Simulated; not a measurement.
All numbers below come from an electronic-structure code, DFT PBE, scalar-relativistic, plane waves, PAW. Cutoff 420 eV, Γ-centred meshes of about 0.25 Å⁻¹ or finer for metals and 0.3 Å⁻¹ for insulators (2π included), Gaussian smearing. No spin polarisation.

These are static total energies at zero pressure.

Two relaxed structures of NbIn₂Se₃:

A.

```cif
data_structure
_symmetry_space_group_name_H-M 'P-6m2'
_symmetry_Int_Tables_number 187
_cell_length_a 3.6707
_cell_length_b 3.6707
_cell_length_c 12.6196
_cell_angle_alpha 90.000
_cell_angle_beta 90.000
_cell_angle_gamma 120.000
_cell_volume 147.25
loop_
_atom_site_label
_atom_site_type_symbol
_atom_site_symmetry_multiplicity
_atom_site_Wyckoff_symbol
_atom_site_fract_x
_atom_site_fract_y
_atom_site_fract_z
_atom_site_occupancy
Nb1 Nb 1 a 0.00000 0.00000 0.00000 1
In1 In 2 i 0.66667 0.33333 0.65518 1
Se1 Se 2 h 0.33333 0.66667 0.87279 1
Se2 Se 1 b 0.00000 0.00000 0.50000 1
```

B.

```cif
data_structure
_symmetry_space_group_name_H-M 'Cm'
_symmetry_Int_Tables_number 8
_cell_length_a 10.9926
_cell_length_b 4.7875
_cell_length_c 7.0999
_cell_angle_alpha 90.000
_cell_angle_beta 115.711
_cell_angle_gamma 90.000
_cell_volume 336.66
loop_
_atom_site_label
_atom_site_type_symbol
_atom_site_symmetry_multiplicity
_atom_site_Wyckoff_symbol
_atom_site_fract_x
_atom_site_fract_y
_atom_site_fract_z
_atom_site_occupancy
Nb1 Nb 2 a 0.71054 0.50000 0.82785 1
In1 In 2 a 0.50467 0.00000 0.13322 1
In2 In 2 a 0.87078 0.50000 0.57160 1
Se1 Se 2 a 0.99210 0.00000 0.49423 1
Se2 Se 2 a 0.75966 0.00000 0.82862 1
Se3 Se 2 a 0.66226 0.50000 0.14448 1
```

Problem. Which is lower in energy, and by how much?

Solution. A is lower, by 147 meV/atom. A has space group P-6m2 (No. 187), 24.5 Å³/atom and no gap on its mesh; B has space group Cm (No. 8), 28.1 Å³/atom and no gap. Counting Se atoms around In and Nb (those within 1.25 times the shortest such distance or 1.15 times the sum of covalent radii, 1.27 where that leaves under three; a plus sign parts nearer from farther groups; a slash parts the counts of unlike sites), A has Nb 6, In 3+3 and B has Nb 4, In 3+2/2+4. Both come from trial cells of a structure search, whose lowest cell (Pmn2_1, 26.3 Å³/atom) lies 48 meV/atom below the lower of the two.

Weakly bound directions are ill-defined at this level, which has no dispersion term (P-6m2), and this can change margins and order among such cells. In P-6m2, Cm an odd number of electrons in the primitive cell allows no gap without spin; a larger cell or a magnetic state could open one. A magnetic state wasn't ruled out in cells without spin, among them Cm. A has imaginary phonons (to 25i cm⁻¹), so it is a saddle point at this level. A kick in its own cell came back all the same. Other cells relaxed within their symmetry can be saddle points. Some candidate types were left out of the draw beforehand, so a known form may be missing.

Wall times, where recorded: PBE cell relaxation (3 runs, 6 to 12 atoms), 2.9 to 11 min each on 1 to 4 threads; PBE phonon run, 15 min on 3 threads. They ran on AMD EPYC 7R43 (Zen 3). Launch command of the longest: `dft run input.yaml --threads 3 --pin off --max-ram 7680MiB --backend cpu --events-out ev --progress --plain --runs-dir out`. This isn't a like-for-like benchmark. The hosts were shared, so the times are rough. The program was a development build.
